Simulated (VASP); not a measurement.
The system is TiRuN2.

```
Ti Ru N
1.0
     0.00000    3.39187    3.39187
     3.39187    0.00000    3.39187
     3.39187    3.39187    0.00000
Ti Ru N
2 2 4
Direct
  0.25000 0.25000 0.25000
  0.00000 0.00000 0.00000
  0.50000 0.50000 0.50000
  0.75000 0.75000 0.75000
  0.62500 0.62500 0.12500
  0.62500 0.12500 0.62500
  0.62500 0.62500 0.62500
  0.12500 0.62500 0.62500
```

The cell was built by a generator and needn't be a form met in nature.

- Program: VASP 6.6.1
- Task: relaxation of cell and atoms
- Functional: PBE
- Potentials or basis: VASP PAW PBE potentials, release 64 (Ti_sv, Ru_pv, N)
- Cutoff: 520 eV
- k mesh: 4 × 4 × 4
- Occupations: gaussian, width 0.15 eV
- Spin: no spin polarisation

At the start: pressure 266.1 GPa; volume 9.76 Å³/atom.

**Question.** How do energy, volume and symmetry change on relaxing?

**Answer.** Over 12 steps the energy falls by 4020.3 meV/atom and the volume is 17.33 Å³/atom (+77.7 %); space group Fd-3m (No. 227, to 0.05 Å).

The path:
```tsv
step	energy change (eV)	largest force (eV/Å)	pressure (GPa)	volume (Å³)
1	0.0000	0.0000	266.14	78.05
2	121.1650	0.0000	-76.33	441.48
3	308.3455	0.0000	119.86	157.33
4	-15.8834	0.0000	-34.33	237.59
5	-22.0937	0.0000	-32.44	211.02
6	-27.4524	0.0000	-27.01	182.86
7	-29.4943	0.0000	-22.71	169.77
8	-30.3706	0.0000	-20.35	163.47
9	-30.7355	0.0000	-18.07	160.38
10	-30.2841	0.0000	33.28	118.95
11	-32.1015	0.0000	-0.94	139.34
12	-32.1625	0.0000	-0.16	138.65
```

Final structure:
```
Ti Ru N
1.0
     0.00000    4.10803    4.10803
     4.10803    0.00000    4.10803
     4.10803    4.10803    0.00000
Ti Ru N
2 2 4
Direct
  0.25000 0.25000 0.25000
  0.00000 0.00000 0.00000
  0.50000 0.50000 0.50000
  0.75000 0.75000 0.75000
  0.62500 0.62500 0.12500
  0.62500 0.12500 0.62500
  0.62500 0.62500 0.62500
  0.12500 0.62500 0.62500
```

Caveat: the k mesh is coarse (spacing up to 0.40 Å⁻¹), so the values aren't converged; the volume moved by over 15 % at a fixed basis, so the end points are rough.

The PBE cell relaxation behind this (8 atoms in its input) needed 6 min (wall time) on one MPI rank of Intel Xeon 6975P-C (Granite Rapids). Launch command: `mpirun -np 1 vasp_std > vasp.out`. The host was shared with other jobs.
